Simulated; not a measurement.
Method: DFT PBE, scalar-relativistic, plane waves, PAW. All cells share a 420 eV cutoff and Γ-centred k meshes spaced at most about 0.3 Å⁻¹ (about 0.25 or finer for metals, 2π included). Spin is collinear.

Each guess is relaxed in cell and atoms at zero pressure, on a coarse mesh first where it starts far from rest and then on a converged one. The steps can't lower the symmetry of the start, but it can rise. Energies are static (0 K, no zero-point motion).

Two unrelaxed guesses for CsGd3S:

A. (collinear spin from parallel moments)

Space group R3m:H (No. 160). a = 7.059 Å, b = 7.059 Å, c = 11.604 Å, α = 90.00°, β = 90.00°, γ = 120.00°
| atom | site | symmetry | x | y | z |
| --- | --- | --- | --- | --- | --- |
| Cs | 3a | 3m | 0.3333 | 0.6667 | 0.1667 |
| Gd | 9b | .m | 0.5353 | 0.0705 | 0.3961 |
| S | 3a | 3m | 0.3333 | 0.6667 | 0.7283 |

B. (collinear spin from parallel moments)

Space group Pm-3m (No. 221). a = 5.184 Å, b = 5.184 Å, c = 5.184 Å, α = 90.00°, β = 90.00°, γ = 90.00°
```json
{"atom": "Cs", "site": "1a", "symmetry": "m-3m", "x": "0.0000", "y": "0.0000", "z": "0.0000"}
{"atom": "Gd", "site": "3c", "symmetry": "4/mm.m", "x": "0.0000", "y": "0.5000", "z": "0.5000"}
{"atom": "S", "site": "1b", "symmetry": "m-3m", "x": "0.5000", "y": "0.5000", "z": "0.5000"}
```

**Question.** Where do they end, and which end is lower?

**Answer.** A ends lower, by 15 meV/atom. A: R3m at 33.4 Å³/atom → R3m at 35.3 Å³/atom; B: Pm-3m at 27.9 Å³/atom → Pm-3m (antiperovskite type) at 35.4 Å³/atom. Counting Cs or Gd atoms around S (for each partner element, those within 1.25 times its shortest distance or 1.15 times the sum of covalent radii, where it is the nearest in units of that sum or under 1.3; a plus sign parts groups by distance over the sum of covalent radii), the end of A has S 6+1+3 and the end of B has S 6. End of A. Conventional cell: a = 8.151 Å, c = 9.211 Å. Cs is surrounded by 12 Gd at 3.78–4.10 Å and 1 S at 3.87 Å; Gd is surrounded by 2 S at 2.83–2.87 Å, 2 Gd at 3.65 Å, 4 Cs at 3.78–4.10 Å and 4 Gd at 3.89 Å; S has 6 Gd at 2.83–2.87 Å, 1 Cs at 3.87 Å and 3 Cs at 4.77 Å. End of B. Conventional cell: a = 5.617 Å. Cs has 12 Gd at 3.97 Å; Gd is surrounded by 2 S at 2.81 Å, 4 Cs at 3.97 Å and 8 Gd at 3.97 Å; S has 6 Gd at 2.81 Å.

Ends held by symmetry can be saddle points. For metals, differences of a few meV/atom aren't resolved. The 4f shell of Gd is treated without a Hubbard U, which places its levels poorly. Another magnetic order may lie lower.
